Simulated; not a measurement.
InGaP₂, ordered on the zincblende lattice (R3m) with 4 atoms a cell (r2SCAN geometry), in the program:

Space group R3m:H (No. 160). a = 4.015 Å, b = 4.015 Å, c = 19.755 Å, α = 90.00°, β = 90.00°, γ = 120.00°
```
atom  site  symmetry       x       y       z
  Ga    3a        3m  0.0000  0.0000  0.0002
  In    3a        3m  0.3333  0.6667  0.1672
   P    3a        3m  0.3333  0.6667  0.2965
   P    3a        3m  0.0000  0.0000  0.1193
```

G0W0@r2SCAN with 345 empty bands, a screening cutoff of 140 eV and a 4×4×4 mesh (PAW, contour deformation) gives 1.563 eV over the mesh points, from an r2SCAN gap of 1.084 eV; it sums over 363 bands with 337 plane waves in the screening and a wave cutoff of 500 eV. G0W0 values are finite-basis, finite-mesh values. Spin-unpolarised throughout. Whether this structure exists isn't addressed.

**Question.** Estimate the gap with starting point HSE06.

**Answer.** 1.740 eV (+0.177 eV), from a Kohn-Sham gap of 1.518 eV.

**Question.** Estimate the gap with empty bands 149, screening cutoff 80 eV.

**Answer.** 1.573 eV (+0.010 eV), from a Kohn-Sham gap of 1.084 eV.

**Question.** Estimate the gap with starting point LDA.

**Answer.** 1.179 eV (-0.384 eV), from a Kohn-Sham gap of 0.479 eV.

**Question.** Estimate the gap with starting point PBE.

**Answer.** 1.302 eV (-0.261 eV), from a Kohn-Sham gap of 0.678 eV.

Spin-orbit coupling is left out, which matters wherever the heavy atoms make up the band edges.

With a shallow d shell on the cation, G0W0 converges slowly in bands and cutoff, so these values are in doubt.

Run times: 5 timed runs behind this (inputs of 4 atoms) took 2.3 to 13 min of wall time each (median 8.2 min), on 2 threads of Arm Neoverse V1. Launch command: `dft run input.yaml --threads 2 --pin off --max-ram 3686MiB --backend cpu --events-out ev --progress --plain --runs-dir out`. The hosts were shared with other jobs. The program was a development build.
